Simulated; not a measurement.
This log comes from an electronic-structure code, run on Bi₂Se₂Te built on the tetradymite prototype. The cell was relaxed beforehand with r2SCAN+rVV10.

Structure:
```cif
data_structure
_symmetry_space_group_name_H-M 'P 1'
_symmetry_Int_Tables_number 1
_cell_length_a 10.2269
_cell_length_b 10.2269
_cell_length_c 10.2269
_cell_angle_alpha 23.893
_cell_angle_beta 23.893
_cell_angle_gamma 23.893
_cell_volume 154.17
loop_
_atom_site_label
_atom_site_type_symbol
_atom_site_fract_x
_atom_site_fract_y
_atom_site_fract_z
_atom_site_occupancy
Bi1 Bi 0.40441 0.40441 0.40441 1
Bi2 Bi 0.59559 0.59559 0.59559 1
Se1 Se 0.21172 0.21172 0.21172 1
Se2 Se 0.78828 0.78828 0.78828 1
Te1 Te 0.00000 0.00000 0.00000 1
```

The log, with set-up remarks and timings taken out:
```
scf.n_extra_bands = 5 over 39 filled bands (N_el = 78.0): the run solves 44 bands
Functional definition: PBE
Crystal: 5 atoms, lattice volume = 154.168 Å³
Basis set: ecut = 420 eV, 3009 PW (Γ), FFT grids on a1−a3, a2−a3, a3
Symmetry: 12 space group operations
Space group: R-3m (ITA 166)
k-points: 65 of 512
preconditioner: auto → Resta (q_TF=auto, 2.435 Å⁻¹)  ε∞=4.9  [insulator: Δε(μ)=0.710 eV  σ=0.020 eV  ℏωp=15.8 eV]
SCF 1 converged in 7 iterations: F = -42712.734782 eV  dr2 = 3.25e-8
NSCF: frozen V_eff on 73 k-points
SCF converged after 7 iterations
Free energy (F): -42712.734782 eV
Fermi energy:    8.975248 eV
--- Forces (eV/Å), atoms counted from 1 ---
  atom   1  Bi      0.00000      0.00000    -0.05857
  atom   2  Bi      0.00000      0.00000      0.05857
  atom   3  Se      0.00000      0.00000    -0.14020
  atom   4  Se      0.00000      0.00000      0.14020
  atom   5  Te      0.00000      0.00000      0.00000
--- Stress (GPa, compression-positive) ---
        1.971047       0.000000       0.000000
        0.000000       1.971047       0.000000
        0.000000       0.000000       1.822703
  P = ⅓ Tr σ = 1.9216 GPa (19.216 kbar)
--- Band table (eV; the first three rows and the last of 65) ---
  k-point 0: bands = […, 6.8373, 6.9701, 6.9701, 8.0900, 8.0900, 8.6261, 9.3246, 10.0327, 10.0327, 10.9626, …]
  k-point 1: bands = […, 6.8531, 6.8771, 7.4647, 7.8772, 7.9732, 8.1132, 9.9041, 10.4722, 10.4874, 10.8012, …]
  k-point 2: bands = […, 6.0432, 6.3771, 7.0315, 7.7362, 7.9135, 8.2373, 9.9720, 10.4009, 10.7532, 11.5930, …]
  k-point 64: bands = […, 7.0256, 7.0256, 7.1075, 8.0168, 8.0168, 8.4841, 9.4621, 10.3030, 10.3030, 10.8862, …]
```

**Question.** What input produced it? Give the YAML, leaving the band path aside.

**Answer.**
```yaml
crystal:
  # lattice and atoms as above
kpoints:
  mp_grid: { grid: [8, 8, 8] }
hamiltonian:
  xc: pbe
scf:
  occupations: { method: fermi_dirac, width: 0.02 }
  n_extra_bands: 5
output:
  forces: true
  stress: true
  eigenvalues: true
```
A single point prints forces and stress when the output block asks for them. This is the file that was run; thresholds and some counts can't be read off the log exactly.

Run as `dft run input.yaml --threads 4 --pin off --max-ram 7372MiB --backend cpu --events-out ev --progress --plain --runs-dir out`. Wall time 18 s on 4 threads of Arm Neoverse N1 (shared host); peak host memory 0.7 GiB.

Spin-unpolarised throughout. Whether this structure exists isn't addressed.

Spin-orbit coupling is left out; in compounds of Pb, Bi, Tl or Hg it can lower a gap by up to about 1 eV, split its edges or invert the bands.
